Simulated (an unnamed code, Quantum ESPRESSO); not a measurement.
# Band offsets of the BeTe/GaP(110) superlattice, 5 + 5 layers, a = 5.473 Å, part 2 of 7

Aim: valence and conduction offsets of the BeTe/GaP(110) superlattice, 5 + 5 layers, a = 5.473 Å from the line-up of mean potentials.

Quantum ESPRESSO 7.5; plane-wave DFT, LDA, GBRV ultrasoft pseudopotentials; cross-check by the unnamed code with PAW datasets.

So far. Step 3 (SCF with pw.x of bulk BeTe): The run needed 7 iterations to bring the estimated error under 1e-07 Ry.

## 4. Bands along a path of bulk BeTe

The density is frozen and the levels are solved along a path.

Input file a.bands.in:

```
&control
  prefix = 'a.bands'
  outdir = './out'
  pseudo_dir = './pseudo'
  calculation = 'bands'
/
&system
  ibrav = 0
  nat = 4
  ntyp = 2
  ecutwfc = 40
  ecutrho = 200
  occupations = 'smearing'
  smearing = 'fd'
  degauss = 0.002
  nbnd = 18
/
&electrons
  conv_thr = 1e-07
  mixing_beta = 0.5
  electron_maxstep = 120
/
ATOMIC_SPECIES
  Be  9.0122  be_lda_v1.4.uspp.F.UPF
  Te  127.6000  te_lda_v1.uspp.F.UPF
CELL_PARAMETERS angstrom
  5.47300000000000 0.00000000000000 0.00000000000000
  0.00000000000000 3.86999541343397 0.00000000000000
  0.00000000000000 0.00000000000000 3.86999541343397
ATOMIC_POSITIONS crystal
  Be  0.000000000000 0.000000000000 0.000000000000
  Te  0.250000000000 0.500000000000 0.000000000000
  Be  0.500000000000 0.500000000000 0.500000000000
  Te  0.750000000000 0.000000000000 0.500000000000
K_POINTS crystal_b
6
  0.0000000000 0.0000000000 0.0000000000 20
  1.0000000000 0.0000000000 0.0000000000 1
  0.0000000000 0.0000000000 0.0000000000 20
  0.5000000000 0.0000000000 0.5000000000 1
  0.0000000000 0.0000000000 0.0000000000 20
  0.0000000000 0.5000000000 0.5000000000 1
```

On the command line:

```
$ cp -r out/a.save out/a.bands.save
$ cp out/a.xml out/a.bands.xml
$ OMP_NUM_THREADS=1 mpirun -n 4 pw.x -nk 4 -in a.bands.in > a.bands.out
```

Log:

```text
[banner, memory and clock lines left out]
Program PWSCF v.7.5 starts

          URL

     Atomic positions and unit cell read from directory:
     ./out/a.bands.save/

     Found identity + ( -0.5000 -0.5000 -0.5000) symmetry
     This is a supercell, fractional translations are disabled
     Message from routine setup:
     using ibrav=0 with symmetry is DISCOURAGED, use correct ibrav instead

     G-vector sticks info

     bravais-lattice index     =            0
     lattice parameter (alat)  =      10.3425  a.u.
     unit-cell volume          =     553.1500 (a.u.)^3
     number of atoms/cell      =            4
     number of atomic types    =            2
     number of electrons       =        20.00
     number of Kohn-Sham states=           18
     kinetic-energy cutoff     =      40.0000  Ry
     charge density cutoff     =     200.0000  Ry
     Exchange-correlation= SLA  PZ   NOGX NOGC
                           (   1   1   0   0   0   0   0)

     celldm(1)=  10.342471  celldm(2)=   0.000000  celldm(3)=   0.000000
     celldm(4)=   0.000000  celldm(5)=   0.000000  celldm(6)=   0.000000

     crystal axes: (cart. coord. in units of alat)
               a(1) = (   1.000000   0.000000   0.000000 )
               a(2) = (   0.000000   0.707107   0.000000 )
               a(3) = (   0.000000   0.000000   0.707107 )

     reciprocal axes: (cart. coord. in units 2 pi/alat)
               b(1) = (  1.000000  0.000000  0.000000 )
               b(2) = (  0.000000  1.414214  0.000000 )
               b(3) = (  0.000000  0.000000  1.414214 )

     PseudoPot. # 1 for Be read from file:
     ./pseudo/be_lda_v1.4.uspp.F.UPF
     Pseudo is Ultrasoft, Zval =  4.0
     Generated by new atomic code, or converted to UPF format
     Using radial grid of  769 points,  6 beta functions with:
                l(1) =   0
                l(2) =   0
                l(3) =   0
                l(4) =   1
                l(5) =   1
                l(6) =   2
     Q(r) pseudized with 10 coefficients,  rinner =    1.000   1.000   1.000
                                                       1.000   1.000

     PseudoPot. # 2 for Te read from file:
     ./pseudo/te_lda_v1.uspp.F.UPF
     Pseudo is Ultrasoft + core correction, Zval =  6.0
     Generated by new atomic code, or converted to UPF format
     Using radial grid of  891 points,  5 beta functions with:
                l(1) =   0
                l(2) =   0
                l(3) =   1
                l(4) =   1
                l(5) =   2
     Q(r) pseudized with  6 coefficients,  rinner =    1.800   1.800   1.800
                                                       1.800   1.800

     atomic species   valence    mass     pseudopotential
     Be                4.00     9.01220     Be( 1.00)
     Te                6.00   127.60000     Te( 1.00)

      8 Sym. Ops. (no inversion) found

   Cartesian axes

     site n.     atom                  positions (alat units)
         1        Be     tau(   1) = (   0.0000000   0.0000000   0.0000000  )
         2        Te     tau(   2) = (   0.2500000   0.3535534   0.0000000  )
         3        Be     tau(   3) = (   0.5000000   0.3535534   0.3535534  )
         4        Te     tau(   4) = (   0.7500000   0.0000000   0.3535534  )

     number of k points=    63  Fermi-Dirac smearing, width (Ry)=  0.0020
                       cart. coord. in units 2pi/alat
        k(    1) = (   0.0000000   0.0000000   0.0000000), wk =   0.0317460
        k(    2) = (   0.0500000   0.0000000   0.0000000), wk =   0.0317460
        k(    3) = (   0.1000000   0.0000000   0.0000000), wk =   0.0317460
        k(    4) = (   0.1500000   0.0000000   0.0000000), wk =   0.0317460
        k(    5) = (   0.2000000   0.0000000   0.0000000), wk =   0.0317460
        k(    6) = (   0.2500000   0.0000000   0.0000000), wk =   0.0317460
        k(    7) = (   0.3000000   0.0000000   0.0000000), wk =   0.0317460
        k(    8) = (   0.3500000   0.0000000   0.0000000), wk =   0.0317460
        k(    9) = (   0.4000000   0.0000000   0.0000000), wk =   0.0317460
        k(   10) = (   0.4500000   0.0000000   0.0000000), wk =   0.0317460
        k(   11) = (   0.5000000   0.0000000   0.0000000), wk =   0.0317460
        k(   12) = (   0.5500000   0.0000000   0.0000000), wk =   0.0317460
        k(   13) = (   0.6000000   0.0000000   0.0000000), wk =   0.0317460
        k(   14) = (   0.6500000   0.0000000   0.0000000), wk =   0.0317460
        k(   15) = (   0.7000000   0.0000000   0.0000000), wk =   0.0317460
        k(   16) = (   0.7500000   0.0000000   0.0000000), wk =   0.0317460
        k(   17) = (   0.8000000   0.0000000   0.0000000), wk =   0.0317460
        k(   18) = (   0.8500000   0.0000000   0.0000000), wk =   0.0317460
        k(   19) = (   0.9000000   0.0000000   0.0000000), wk =   0.0317460
        k(   20) = (   0.9500000   0.0000000   0.0000000), wk =   0.0317460
        k(   21) = (   1.0000000   0.0000000   0.0000000), wk =   0.0317460
        k(   22) = (   0.0000000   0.0000000   0.0000000), wk =   0.0317460
        k(   23) = (   0.0250000   0.0000000   0.0353553), wk =   0.0317460
        k(   24) = (   0.0500000   0.0000000   0.0707107), wk =   0.0317460
        k(   25) = (   0.0750000   0.0000000   0.1060660), wk =   0.0317460
        k(   26) = (   0.1000000   0.0000000   0.1414214), wk =   0.0317460
        k(   27) = (   0.1250000   0.0000000   0.1767767), wk =   0.0317460
        k(   28) = (   0.1500000   0.0000000   0.2121320), wk =   0.0317460
        k(   29) = (   0.1750000   0.0000000   0.2474874), wk =   0.0317460
        k(   30) = (   0.2000000   0.0000000   0.2828427), wk =   0.0317460
        k(   31) = (   0.2250000   0.0000000   0.3181981), wk =   0.0317460
        k(   32) = (   0.2500000   0.0000000   0.3535534), wk =   0.0317460
        k(   33) = (   0.2750000   0.0000000   0.3889087), wk =   0.0317460
        k(   34) = (   0.3000000   0.0000000   0.4242641), wk =   0.0317460
        k(   35) = (   0.3250000   0.0000000   0.4596194), wk =   0.0317460
        k(   36) = (   0.3500000   0.0000000   0.4949747), wk =   0.0317460
        k(   37) = (   0.3750000   0.0000000   0.5303301), wk =   0.0317460
        k(   38) = (   0.4000000   0.0000000   0.5656854), wk =   0.0317460
        k(   39) = (   0.4250000   0.0000000   0.6010408), wk =   0.0317460
        k(   40) = (   0.4500000   0.0000000   0.6363961), wk =   0.0317460
        k(   41) = (   0.4750000   0.0000000   0.6717514), wk =   0.0317460
        k(   42) = (   0.5000000   0.0000000   0.7071068), wk =   0.0317460
        k(   43) = (   0.0000000   0.0000000   0.0000000), wk =   0.0317460
        k(   44) = (   0.0000000   0.0353553   0.0353553), wk =   0.0317460
[...]
5.7216   5.7216   8.5322   9.7737  10.3168  10.3919  10.3919  12.6738
    14.5657  14.6027

          k = 0.2000 0.0000 0.2828 (  2373 PWs)   bands (ev):

   -92.2901 -92.2897  -6.3245  -4.8666   1.0543   2.6235   3.4251   3.6978
     5.6211   5.6211   8.6687   9.7416  10.5129  10.5130  10.7919  13.0708
    14.0884  14.1635

          k = 0.2250 0.0000 0.3182 (  2371 PWs)   bands (ev):

   -92.2901 -92.2897  -6.2222  -4.9118   1.0042   2.7129   2.9906   3.8102
     5.5227   5.5227   8.8137   9.7074  10.6152  10.6153  11.2990  13.4344
    13.6042  13.7239

          k = 0.2500 0.0000 0.3536 (  2363 PWs)   bands (ev):

   -92.2901 -92.2896  -6.1118  -4.9559   0.9145   2.5702   2.8691   3.9315
     5.4284   5.4284   8.9674   9.6728  10.6937  10.6938  11.8286  13.1229
    13.2920  13.7490

          k = 0.2750 0.0000 0.3889 (  2356 PWs)   bands (ev):

   -92.2900 -92.2896  -5.9950  -4.9979   0.8019   2.1680   3.0747   4.0597
     5.3399   5.3399   9.1286   9.6390  10.7468  10.7468  12.3491  12.6741
    12.8743  13.9976

          k = 0.3000 0.0000 0.4243 (  2359 PWs)   bands (ev):

   -92.2901 -92.2896  -5.8739  -5.0370   0.6809   1.7882   3.3136   4.1924
     5.2584   5.2584   9.2946   9.6070  10.7758  10.7758  12.1601  12.4766
    12.9537  14.1675

          k = 0.3250 0.0000 0.4596 (  2354 PWs)   bands (ev):

   -92.2900 -92.2896  -5.7513  -5.0726   0.5613   1.4348   3.5732   4.3268
     5.1849   5.1849   9.4604   9.5774  10.7848  10.7848  11.7276  12.1044
    13.4842  14.2614

          k = 0.3500 0.0000 0.4950 (  2355 PWs)   bands (ev):

   -92.2900 -92.2896  -5.6304  -5.1042   0.4497   1.1123   3.8423   4.4592
     5.1201   5.1201   9.5509   9.6160  10.7791  10.7791  11.3254  11.7632
    13.9647  14.2978

          k = 0.3750 0.0000 0.5303 (  2350 PWs)   bands (ev):

   -92.2900 -92.2896  -5.5153  -5.1314   0.3503   0.8253   4.1102   4.5852
     5.0645   5.0645   9.5278   9.7413  10.7642  10.7643  10.9808  11.4587
    14.2992  14.3146

          k = 0.4000 0.0000 0.5657 (  2360 PWs)   bands (ev):

   -92.2901 -92.2896  -5.4105  -5.1539   0.2660   0.5792   4.3649   4.6998
     5.0185   5.0185   9.5086   9.7965  10.7373  10.7453  10.7453  11.1970
    14.2838  14.4577

          k = 0.4250 0.0000 0.6010 (  2362 PWs)   bands (ev):

   -92.2901 -92.2897  -5.3212  -5.1715   0.1988   0.3796   4.5920   4.7974
     4.9825   4.9825   9.4934   9.7425  10.6379  10.7264  10.7264  10.9842
    14.2631  14.4300

          k = 0.4500 0.0000 0.6364 (  2358 PWs)   bands (ev):

   -92.2901 -92.2896  -5.2526  -5.1842   0.1499   0.2319   4.7744   4.8723
     4.9566   4.9566   9.4824   9.6202  10.6456  10.7107  10.7107  10.8267
    14.2445  14.3382

          k = 0.4750 0.0000 0.6718 (  2354 PWs)   bands (ev):

   -92.2901 -92.2896  -5.2093  -5.1919   0.1203   0.1410   4.8940   4.9197
     4.9410   4.9411   9.4758   9.5139  10.6807  10.7004  10.7004  10.7297
    14.2318  14.2580

          k = 0.5000 0.0000 0.7071 (  2340 PWs)   bands (ev):

   -92.2900 -92.2895  -5.1944  -5.1944   0.1103   0.1104   4.9358   4.9358
     4.9358   4.9359   9.4735   9.4736  10.6968  10.6969  10.6969  10.6969
    14.2274  14.2275

          k = 0.0000 0.0000 0.0000 (  2405 PWs)   bands (ev):

   -92.2905 -92.2896  -6.7350  -4.6294   0.6634   3.2462   3.2462   6.1907
     6.1907   6.1907   7.8106   8.6634   9.7246   9.7247   9.7247  10.5740
    15.1652  16.5450

          k = 0.0000 0.0354 0.0354 (  2403 PWs)   bands (ev):

   -92.2904 -92.2896  -6.7260  -4.6283   0.6726   3.2193   3.2244   6.1319
     6.1496   6.1496   7.8648   8.7112   9.6983   9.7796   9.7797  10.6445
    15.1868  16.4857

          k = 0.0000 0.0707 0.0707 (  2387 PWs)   bands (ev):

   -92.2902 -92.2897  -6.6993  -4.6249   0.7000   3.1417   3.1631   5.9654
     6.0339   6.0339   8.0234   8.8513   9.6300   9.9370   9.9371  10.8338
    15.2316  16.1100

          k = 0.0000 0.1061 0.1061 (  2377 PWs)   bands (ev):

   -92.2902 -92.2897  -6.6551  -4.6197   0.7452   3.0219   3.0725   5.7143
     5.8615   5.8615   8.2759   9.0751   9.5353  10.1785  10.1786  11.0954
    15.1624  15.7715

          k = 0.0000 0.1414 0.1414 (  2381 PWs)   bands (ev):

   -92.2902 -92.2897  -6.5935  -4.6130   0.8074   2.8711   2.9656   5.4037
     5.6524   5.6524   8.6091   9.3712   9.4226  10.4836  10.4837  11.3758
    14.8178  15.5384

          k = 0.0000 0.1768 0.1768 (  2371 PWs)   bands (ev):

   -92.2901 -92.2897  -6.5151  -4.6056   0.8853   2.7010   2.8552   5.0547
     5.4230   5.4231   9.0100   9.2968   9.7272  10.8352  10.8352  11.6044
    14.4731  14.9751

          k = 0.0000 0.2121 0.2121 (  2369 PWs)   bands (ev):

   -92.2901 -92.2897  -6.4205  -4.5981   0.9765   2.5231   2.7517   4.6824
     5.1856   5.1856   9.1622   9.4670  10.1309  11.2203  11.2203  11.6891
    14.3110  14.3537

          k = 0.0000 0.2475 0.2475 (  2369 PWs)   bands (ev):

   -92.2901 -92.2897  -6.3104  -4.5914   1.0766   2.3489   2.6636   4.2974
     4.9484   4.9485   9.0228   9.9698  10.5693  11.5729  11.6294  11.6295
    13.7078  14.0666

          k = 0.0000 0.2828 0.2828 (  2367 PWs)   bands (ev):

   -92.2901 -92.2896  -6.1860  -4.5860   1.1770   2.1922   2.5966   3.9070
     4.7176   4.7176   8.8820  10.5076  11.0233  11.2999  12.0558  12.0559
    13.0615  13.5314

          k = 0.0000 0.3182 0.3182 (  2366 PWs)   bands (ev):

   -92.2901 -92.2896  -6.0486  -4.5825   1.2595   2.0744   2.5549   3.5169
     4.4971   4.4972   8.7429  10.9526  11.0587  11.4461  12.4432  12.4942
    12.4943  13.0579

          k = 0.0000 0.3536 0.3536 (  2374 PWs)   bands (ev):

   -92.2901 -92.2897  -5.8998  -4.5813   1.2937   2.0283   2.5407   3.1315
     4.2900   4.2901   8.6077  10.5869  11.4395  11.6631  12.0397  12.8236
    12.9407  12.9407

          k = 0.0000 0.3889 0.3889 (  2358 PWs)   bands (ev):

   -92.2900 -92.2896  -5.7418  -4.5825   1.2595   2.0745   2.5549   2.7550
     4.0985   4.0985   8.4785  10.2319  11.0587  11.4461  12.4432  13.0579
    13.3918  13.3918

          k = 0.0000 0.4243 0.4243 (  2366 PWs)   bands (ev):

   -92.2901 -92.2896  -5.5772  -4.5860   1.1769   2.1922   2.3915   2.5966
     3.9241   3.9241   8.3566   9.9029  10.5076  11.0234  13.0615  13.5314
    13.8444  13.8444

          k = 0.0000 0.4596 0.4596 (  2360 PWs)   bands (ev):

   -92.2901 -92.2896  -5.4097  -4.5914   1.0766   2.0456   2.3489   2.6635
     3.7681   3.7681   8.2432   9.6081   9.9698  10.5693  13.7078  14.0666
    14.2950  14.2950

          k = 0.0000 0.4950 0.4950 (  2368 PWs)   bands (ev):

   -92.2901 -92.2897  -5.2434  -4.5981   0.9765   1.7225   2.5231   2.7517
     3.6314   3.6314   8.1395   9.3519   9.4670  10.1310  14.3537  14.6107
    14.7393  14.7394

          k = 0.0000 0.5303 0.5303 (  2366 PWs)   bands (ev):

   -92.2901 -92.2897  -5.0837  -4.6056   0.8853   1.4286   2.7010   2.8552
     3.5146   3.5147   8.0467   9.0100   9.1366   9.7272  14.9751  15.1349
    15.1711  15.1711

          k = 0.0000 0.5657 0.5657 (  2368 PWs)   bands (ev):

   -92.2901 -92.2897  -4.9371  -4.6130   0.8074   1.1710   2.8711   2.9656
     3.4185   3.4185   7.9664   8.6091   8.9628   9.3712  15.5384  15.5805
    15.5805  15.6114

          k = 0.0000 0.6010 0.6010 (  2364 PWs)   bands (ev):

   -92.2901 -92.2896  -4.8109  -4.6196   0.7452   0.9578   3.0219   3.0724
     3.3433   3.3433   7.9006   8.2759   8.8300   9.0751  15.9515  15.9516
    15.9985  16.0106

          k = 0.0000 0.6364 0.6364 (  2346 PWs)   bands (ev):

   -92.2900 -92.2895  -4.7131  -4.6249   0.7000   0.7974   3.1417   3.1630
     3.2894   3.2895   7.8514   8.0234   8.7368   8.8513  16.2595  16.2595
    16.3067  16.3169

          k = 0.0000 0.6718 0.6718 (  2330 PWs)   bands (ev):

   -92.2899 -92.2895  -4.6508  -4.6282   0.6726   0.6974   3.2193   3.2244
     3.2570   3.2570   7.8210   7.8648   8.6817   8.7112  16.4694  16.4694
    16.4856  16.4912

          k = 0.0000 0.7071 0.7071 (  2324 PWs)   bands (ev):

   -92.2899 -92.2894  -4.6294  -4.6294   0.6634   0.6634   3.2461   3.2462
     3.2462   3.2462   7.8106   7.8106   8.6635   8.6635  16.5449  16.5450
    16.5450  16.5450

     XML data file, pseudopotentials, collected wavefunctions

```

This step gave:

| Quantity | Value |
| --- | --- |
| valence top, on the run's zero | 6.191 eV |
| conduction bottom, on the run's zero | 7.811 eV |
| gap by band count | 1.620 eV |

Band numbers count within the set of bands kept for display; the cell holds two formula units, so the X point along 001 folds onto the zone centre. The electronic bands at the labelled points (eV, zero at the Fermi level, which the smearing puts inside the gap; v1 is the highest filled band, c1 the lowest empty one):

| point | v4 | v3 | v2 | v1 | c1 | c2 | c3 | c4 |
| --- | --- | --- | --- | --- | --- | --- | --- | --- |
| L | -1.81 | -1.81 | -1.81 | -1.81 | 2.73 | 2.73 | 3.95 | 3.95 |
| halfway | -3.87 | -2.81 | -1.31 | -1.31 | 2.22 | 2.93 | 3.95 | 3.95 |
| Γ | -3.50 | -0.55 | -0.55 | -0.55 | 1.07 | 1.92 | 2.98 | 2.98 |
| halfway | -4.20 | -3.61 | -2.45 | -2.45 | 1.86 | 3.84 | 4.70 | 4.92 |
| X | -3.50 | -3.50 | -3.50 | -3.50 | 1.07 | 1.07 | 1.92 | 1.92 |

## 5. Potential by pp.x of bulk BeTe

plot_num = 11 writes the bare and Hartree potential, whose mean serves as the common reference.

Input file a.pot.in:

```
&inputpp
  prefix = 'a'
  outdir = './out'
  filplot = 'a.pot.dat'
  plot_num = 11
/
```

On the command line:

```
$ OMP_NUM_THREADS=1 mpirun -n 4 pp.x -in a.pot.in > a.pot.out
```

Log:

```text
[banner, memory and clock lines left out]
Program POST-PROC v.7.5 starts

          URL

     ./out/a.save/

     IMPORTANT: XC functional enforced from input :
     Exchange-correlation= PZ
                           (   1   1   0   0   0   0   0)
     Any further DFT definition will be discarded
     Please, verify this is what you really want

     Calling punch_plot, plot_num =  11
     Writing data to file  a.pot.dat
     Message from routine chdens:
     namelist plot not found or invalid, exiting
```

Electrostatic potential energy of an electron; zero at the Fermi level, which the smearing puts inside the gap. Table of potential energy, planar mean by z:

| z (Å) | potential energy, planar mean (eV) |
| --- | --- |
| 0.00 | 9.88 |
| 0.21 | 8.67 |
| 0.32 | 7.32 |
| 0.54 | 3.95 |
| 0.75 | 0.805 |
| 0.86 | -0.237 |
| 1.07 | -0.237 |
| 1.29 | 2.25 |
| 1.40 | 3.95 |
| 1.61 | 7.32 |
| 1.83 | 9.57 |
| 1.94 | 9.88 |
| 2.15 | 8.67 |
| 2.37 | 5.70 |
| 2.47 | 3.95 |
| 2.69 | 0.805 |
| 2.90 | -0.651 |
| 3.01 | -0.237 |
| 3.23 | 2.25 |
| 3.44 | 5.70 |
| 3.55 | 7.32 |
| 3.76 | 9.57 |

## 6. Planar and running averages of bulk BeTe

average.x takes the planar mean and smooths it over a window of one repeat.

Input file a.avg.in:

```
1
a.pot.dat
1.0
40
3
7.3132314349
```

On the command line:

```
$ OMP_NUM_THREADS=1 average.x < a.avg.in > a.avg.out
```

Log:

```text
[banner, memory and clock lines left out]
Program AVERAGE v.7.5 starts

          URL

     Reading header from file  a.pot.dat
     Reading data from file  a.pot.dat
     Output written to file avg.dat

[...]
```

This step gave:

| Property | Result |
| --- | --- |
| average.x's running mean over the crystal, on the run's own zero | 11.48 eV |
| mean potential by an exact Fourier window over the crystal, on the run's own zero | 11.48 eV |

Electrostatic potential energy of an electron; zero at the Fermi level, which the smearing puts inside the gap; window 3.8700 Å. The potential energy, running mean stays at 4.74 eV for z from 0 to 3.77 Å.

(Part 2 of 7 ends here.)

[Logs are printed without paths, hosts, clocks, repeated set-up lines and the standing remarks that a program may print on its own settings, such as how far it seeks lower states.]

[Hosts, paths, dates, database ids (printed as entryN), source tags and the programs' standing remarks are cut or masked in the printed files.]

[Maps of the electrostatic potential energy from the unnamed code leave out the sawtooth potential of an applied field or a dipole correction, so their vacuum need not be flat; planar profiles and work functions include it.]
